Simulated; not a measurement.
# EuS (Pm-3m): an equation of state far from equilibrium

One table from this session's results is given with a row withheld; the runs are named, their logs left out.

Program: an electronic-structure code. Level of theory: DFT PBE+U (U_eff = 6 eV on Eu 4f), scalar-relativistic, plane waves, PAW. These are calculated values, not measurements.

## The system as given

It takes space group Pm-3m (No. 221, cubic). The conventional cell has a = 3.637 Å, b = 3.637 Å, c = 3.637 Å, α = 90.00°, β = 90.00°, γ = 90.00°. Eu (site symmetry m-3m) is surrounded by 8 S at 3.15 Å. Around S (site symmetry m-3m) lie 8 Eu at 3.15 Å.

As a file:

```cif
data_structure
_symmetry_space_group_name_H-M 'Pm-3m'
_symmetry_Int_Tables_number 221
_cell_length_a 3.6374
_cell_length_b 3.6374
_cell_length_c 3.6374
_cell_angle_alpha 90.000
_cell_angle_beta 90.000
_cell_angle_gamma 90.000
_cell_volume 48.13
loop_
_atom_site_label
_atom_site_type_symbol
_atom_site_symmetry_multiplicity
_atom_site_Wyckoff_symbol
_atom_site_fract_x
_atom_site_fract_y
_atom_site_fract_z
_atom_site_occupancy
Eu1 Eu 1 a 0.00000 0.00000 0.00000 1
S1 S 1 b 0.50000 0.50000 0.50000 1
```

An earlier run at PBE+U (U_eff = 6 eV on Eu 4f) left this cell at 24.063 Å³/atom and -0.01 GPa (8×8×8 mesh).

The first run:

input.yaml reads:

```yaml
crystal:
  lattice:
    - [3.5882755997, 0.0, 0.0]
    - [0.0, 3.5882755997, 0.0]
    - [0.0, 0.0, 3.5882755997]
  atoms:
    - { symbol: Eu, position: [0.0, 0.0, 0.0], spin: 7.61 }
    - { symbol: S, position: [0.5, 0.5, 0.5] }
basis:
  ecutwfc: 420
  ecutrho_ratio: 4
kpoints:
  mp_grid: { grid: [8, 8, 8] }
hamiltonian:
  xc: pbe
  hubbard:
    sites:
      - { species: Eu, l: f, u_eff: 6.0, starting_ns: start.occupation_matrices }
    ns_hold: { iters: 6 }
scf:
  occupations: { method: gaussian, width: 0.05 }
  lower_state_search: "off"
output:
  forces: true
  stress: true
  eigenvalues: true
  populations: true
  hubbard: { sites: [{ species: Eu, l: f }] }
magnetization:
  spin_polarized: true
```

start.occupation_matrices holds the open shells' occupation matrices from the neighbouring geometry.

Run with:

```sh
> dft run input.yaml --threads 2 --pin off --max-ram 5120MiB --backend cpu --events-out ev --progress --plain --runs-dir out
```

Among the steps run: Volume × 0.96; Volume × 1.04; Volume × 0.92; Volume × 0.88; Volume × 0.84; Volume × 0.8.

One of the session's tables, all rows but one given; the rest of the session is left out.

| volume (Å³/atom) | energy above the lowest (meV/atom) | pressure (GPa) | gap on the mesh (eV) | largest moment (μB) |
| --- | --- | --- | --- | --- |
| 19.251 | 237.3 | 19.1 | 0.00 | 6.86 |
| 20.213 | 140.0 | 13.5 | 0.00 | 6.88 |
| 21.176 | 72.8 | 9.0 | 0.00 | 6.89 |
| 22.138 | ? | ? | ? | ? |
| 23.101 | 6.9 | 2.4 | 0.29 | 6.91 |
| 24.063 | 0.0 | 0.0 | 0.47 | 6.92 |
| 25.026 | 6.1 | -2.0 | 0.63 | 6.93 |

Q: Estimate the row for volume (Å³/atom) = 22.138 from the others.

Worked estimate for «energy above the lowest (meV/atom)». A straight line through the neighbours (21.176, 72.8) and (23.101, 6.9) gives 72.8 + (6.9 − 72.8) × (22.138 − 21.176) / (23.101 − 21.176) = 39.9; a parabola fitted to 4 rows on both sides gives 29.8.

The run gave: energy above the lowest (meV/atom): 30.1; pressure (GPa): 5.4; gap on the mesh (eV): 0.09; largest moment (μB): 6.90. In «energy above the lowest (meV/atom)» the line misses by +9.8 and the parabola by -0.3.

Caveats from the session: Other structures may be lower in enthalpy at these pressures. Warnings in the runs' records: filled band counts differ across k points.

Run times: 7 of the runs behind this (PBE+U single point; inputs of 2 atoms) needed 2.6 to 3.9 s of wall time each (median 3.2 s), on 2 threads of Intel Xeon 6975P-C (Granite Rapids). The hosts were shared, so the times are rough. The program was a development build.
